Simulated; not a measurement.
RbCl (CsCl type), relaxed with r2SCAN, was run under altered settings. All numbers are computed, without spin polarisation but where a row says otherwise.

```xyz
2
Lattice="3.9325 0.0000 0.0000 0.0000 3.9325 0.0000 0.0000 0.0000 3.9325" Properties=species:S:1:pos:R:3 pbc="T T T"
Rb    0.0000    0.0000    0.0000
Cl    1.9662    1.9662    1.9662
```

The base run's other keys:
```yaml
kpoints:
  mp_grid: { grid: [4, 4, 4] }
hamiltonian:
  xc: hse06
scf:
  occupations: { method: fixed }
  n_extra_bands: 4
```

It takes 10 iterations with 1213 plane waves at 420 eV and 10 k points, and leaves a mean stress of +0.56 GPa. The gap over this mesh is 6.323 eV. It ran on 4 threads of Arm Neoverse N1 (shared host).

Outcomes, with energy and stress as changes against the base:

| setting | outcome | ΔF (meV/atom) | Δ mean stress (GPa) | gap on the mesh (eV) | iterations | wall time |
| --- | --- | --- | --- | --- | --- | --- |
| scf.exx.ecutfock_ratio: 2 | converged | 0.0 | 0.0 | 6.323 | 10 | 8 s |
| PBE hybrid, exx coeff 0.1, omega 0.1 1/Å | converged | – | +0.3 | 5.652 | 9 | 7.8 s |
| scf.exx.singularity: none | converged | 0.0 | 0.0 | 6.324 | 10 | 8.2 s |
| PBE hybrid, exx coeff 0.5, omega 0.2078 1/Å | converged | – | -0.4 | 7.707 | 10 | 8.4 s |
| basis.ecutwfc: 250 | converged, warned | +32 | 0.0 | 6.323 | 10 | 4.8 s |

A dash marks a value that wasn't obtained or can't be compared. Stress is positive in compression. The base took 8.1 s.

- PBE hybrid, exx coeff 0.1, omega 0.1 1/Å. That is 10 % exact exchange, screened with ω = 0.1 1/Å, against HSE06's 25 % screened at 0.208 1/Å. The mean stress moves by +0.3 GPa and the gap on the mesh by -0.671 eV (to 5.652). Totals of different functionals aren't comparable. The program warns that on this mesh the truncation of the exchange isn't bounded, so part of the change can be an error of the mesh.
- PBE hybrid, exx coeff 0.5, omega 0.2078 1/Å. That is 50 % exact exchange, screened with ω = 0.2078 1/Å, against HSE06's 25 % screened at 0.208 1/Å. The mean stress moves by -0.4 GPa and the gap on the mesh by +1.384 eV (to 7.707). Totals of different functionals aren't comparable.
- basis.ecutwfc: 250. 515 plane waves in place of 1213. The free energy moves by +32 meV an atom, the mean stress by 0.0 GPa and the gap on the mesh by -0.001 eV (to 6.323). The basis is too small: these are errors of the cutoff. Warned: cutoff below recommended.

Within 1 meV an atom, 0.1 GPa and 0.005 eV of the base stay: scf.exx.ecutfock_ratio: 2; scf.exx.singularity: none.

The stress of a hybrid is loosely converged in these runs.

The meshes of the hybrids are coarse, so their gaps aren't converged to the digits shown.
